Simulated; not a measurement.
The calculation used DFT PBE, scalar-relativistic, plane waves, PAW. Settings: cutoff 420 eV, Γ-centred meshes spaced at most about 0.3 Å⁻¹, and about 0.25 Å⁻¹ or finer for metals (2π included), Gaussian smearing. No spin polarisation.

Each guess is relaxed in cell and atoms at zero pressure, on a coarse mesh first where it starts far from rest and then on a converged one. The steps can't lower the symmetry of the start, but it can rise. Energies are static (0 K, no zero-point motion).

Two unrelaxed guesses for Mg3Te:

A.

Space group P4/mmm (No. 123). a = 4.632 Å, b = 4.632 Å, c = 4.370 Å, α = 90.00°, β = 90.00°, γ = 90.00°
| atom | site | symmetry | x | y | z |
| --- | --- | --- | --- | --- | --- |
| Mg | 2e | mmm. | 0.0000 | 0.5000 | 0.5000 |
| Mg | 1c | 4/mmm | 0.5000 | 0.5000 | 0.0000 |
| Te | 1a | 4/mmm | 0.0000 | 0.0000 | 0.0000 |

B.

Space group Pm-3m (No. 221). a = 4.442 Å, b = 4.442 Å, c = 4.442 Å, α = 90.00°, β = 90.00°, γ = 90.00°
```
atom  site  symmetry       x       y       z
  Mg    3d    4/mm.m  0.5000  0.0000  0.0000
  Te    1a      m-3m  0.0000  0.0000  0.0000
```

Question: Do they relax into the same structure? If not, which is lower?

Answer: No. A ends lower, by 0.72 eV/atom. A: P4/mmm at 23.4 Å³/atom → P4/mmm at 24.6 Å³/atom; B: Pm-3m at 21.9 Å³/atom → Pm-3m (anti-ReO3 type) at 49.0 Å³/atom. Counting Mg atoms around Te (those within 1.25 times the shortest such distance or 1.15 times the sum of covalent radii, 1.27 where that leaves under three), the end of A has Te 12 and the end of B has Te 6. End of A. Conventional cell: a = 4.757 Å, c = 4.340 Å. Mg on a site of symmetry mmm has 4 Te at 3.22 Å and 8 Mg at 3.22–3.36 Å; Mg on a site of symmetry 4/mmm is surrounded by 8 Mg at 3.22 Å and 4 Te at 3.36 Å; Te has 12 Mg at 3.22–3.36 Å. End of B. Conventional cell: a = 5.807 Å. Mg is surrounded by 2 Te at 2.90 Å and 8 Mg at 4.11 Å; Te is surrounded by 6 Mg at 2.90 Å.

Ends held by symmetry can be saddle points. Spin–orbit coupling, which can matter for Te, is left out.
